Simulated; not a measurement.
Steps from a short run of molecular dynamics on a 2×2×1 supercell (16 atoms) of ZnSnN₂ (ordering on wurtzite), relaxed with r2SCAN; forces from PBE in a plane-wave code, 3×3×2 mesh, Fermi-Dirac smearing of 0.190 eV, constant energy and volume (NVE), started at 2200 K. Spin polarisation is off, nuclei are classical, and the run is far too short for thermal averages. The structure comes from a prototype and may be hypothetical.

Cell vectors in Å:
```
 6.7769  0.0000  0.0000
-3.3885  5.8690  0.0000
 0.0000  0.0000  5.4646
```

Q: At 32 fs the positions in Å are
```
Zn  -0.113   1.824   0.114
Sn   1.722   1.039   2.770
N    0.018   2.034   1.985
N    1.605   1.150   4.804
Zn  -1.649   4.843  -0.021
Sn  -0.098   3.968   2.808
N   -1.789   4.941   1.985
N    0.053   4.256   4.850
Zn   3.349   1.802  -0.050
Sn   5.075   1.099   2.910
N    3.426   1.789   1.952
N    5.045   1.059   5.034
Zn   1.841   5.036  -0.321
Sn   3.435   3.747   2.726
N    1.773   4.727   1.892
N    3.499   3.801   4.742
```
What are the forces, and how far does the free energy (smearing included) lie above that of step 0, with the atoms on their sites?

A: 145.1 meV an atom; forces in eV/Å:
```
Zn   1.399   1.078  -1.499
Sn  -1.649  -0.889   1.064
N   -0.490  -0.282   1.556
N   -0.204  -0.755  -0.017
Zn  -0.940   0.618  -0.518
Sn   1.964   0.774   0.226
N    0.485  -0.039  -0.060
N    0.215  -1.322  -1.120
Zn  -0.874   1.066  -0.308
Sn   1.666  -2.705   0.057
N   -0.027   0.735  -0.156
N    0.257   0.070  -2.141
Zn   0.377  -1.896   1.334
Sn  -1.188   1.878   0.059
N   -0.740   1.250   0.934
N   -0.251   0.420   0.590
```

Time and hardware: the PBE dynamics run behind this (16 atoms in its input) took 5 min (wall time) on 4 threads of Arm Neoverse N1, with a peak memory of 0.89 GiB. Command: `dft run input.yaml --threads 4 --pin off --max-ram 3686MiB --backend cpu --events-out ev --progress --plain --runs-dir out`. The host was shared, and the program was a development build.
